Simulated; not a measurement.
## Cu, dhcp: geometry optimisation

These are results of an electronic-structure code, DFT, revPBE, plane waves (420 eV) with PAW, scalar-relativistic, not measurements. (PAW data from PBE, frozen cores regenerated.)

k-point mesh 14×14×4, Fermi-Dirac smearing 0.1 eV, no spin polarisation. Cell and atoms relax.

Starting structure:

```xyz
4
Lattice="2.5562 0.0000 0.0000 -1.2781 2.2137 0.0000 0.0000 0.0000 8.3484" Properties=species:S:1:pos:R:3 pbc="T T T"
Cu    0.0000    0.0000    0.0000
Cu    0.0000    0.0000    4.1742
Cu    0.0000    1.4758    2.0871
Cu    1.2781    0.7379    6.2613
```

Task: What cell does the relaxation end in?

Result: P6_3/mmc with a = 2.590 Å, c = 8.456 Å (c/a = 3.265); 12.28 Å³ per atom against 11.81 at the start (4.0 %).

Task: How much energy does the relaxation gain?

Result: 7.7 meV per atom.

Run time: the revPBE relaxation behind this (4 atoms in its input) needed 24 s on 2 threads of Arm Neoverse V1. The host was shared, and the program was a development build.
